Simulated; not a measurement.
Relaxed sheet of LuBrCl:

```
CELL_PARAMETERS angstrom
3.65484 0.00000 0.00000
-1.82742 3.16518 0.00000
0.00000 0.00000 32.00000
ATOMIC_POSITIONS crystal
Lu 0.00000 0.00000 0.50195
Cl 0.33333 0.66667 0.55318
Br 0.66667 0.33333 0.44487
```

Level of theory: DFT PBE+D3(BJ), scalar-relativistic, plane waves, PAW. Cutoff 420 eV; k points 15×15×1 on the computed 3-atom cell (Γ-centred); Gaussian smearing, width 0.10 eV; no spin polarisation. The sheet is isolated along c (Coulomb cut-off).

Atoms relax at each strain; gaps are the least on the k mesh and, where one was run, the band path; stress is positive in compression; a small gap beside an unstrained semimetal counts as not resolved, since a crossing can lie between the k points. Unstrained, the gap is none (metal or semimetal) and the thickness 3.466 Å.

(1) How does it respond to strain along x (y held)?

Spin-orbit coupling is left out, which matters for the bands of heavy elements. Spin polarisation was left out, and a magnetic state may lie lower. The sheet is a generated trial structure of the 1T type, which may not exist.

Results:

(1) 
```json
{"strain (%)": "-2", "ΔE (meV/cell)": "4.9", "σxx (N/m)": "0.67", "σyy (N/m)": "0.24", "gap": "none (metal or semimetal)", "thickness (Å)": "3.516"}
{"strain (%)": "+2", "ΔE (meV/cell)": "4.1", "σxx (N/m)": "-0.68", "σyy (N/m)": "-0.27", "gap": "none (metal or semimetal)", "thickness (Å)": "3.425"}
{"strain (%)": "+5", "ΔE (meV/cell)": "28.8", "σxx (N/m)": "-1.64", "σyy (N/m)": "-0.60", "gap": "none (metal or semimetal)", "thickness (Å)": "3.368"}
```

The stresses at ±2 % give C11 = 34 N/m along the strain and C12 = 13 N/m across it. The energy's curvature, (ΔE₊ + ΔE₋)/(ε²·A) with A = 11.57 Å², gives 31 N/m for C11.

Wall-clock times with 3 atoms in the input, where recorded: PBE+D3(BJ) relaxation (3 runs), 57 to 74 s each; PBE+D3(BJ) cell relaxation, 76 s. They ran on 4 threads of Intel Xeon at 2.6 GHz (Ice Lake). Launch command: `dft run input.yaml --threads 4 --pin off --max-ram 10240MiB --backend cpu --events-out ev --progress --plain --runs-dir out`. This isn't a like-for-like benchmark. The hosts were shared, and the program was a development build.
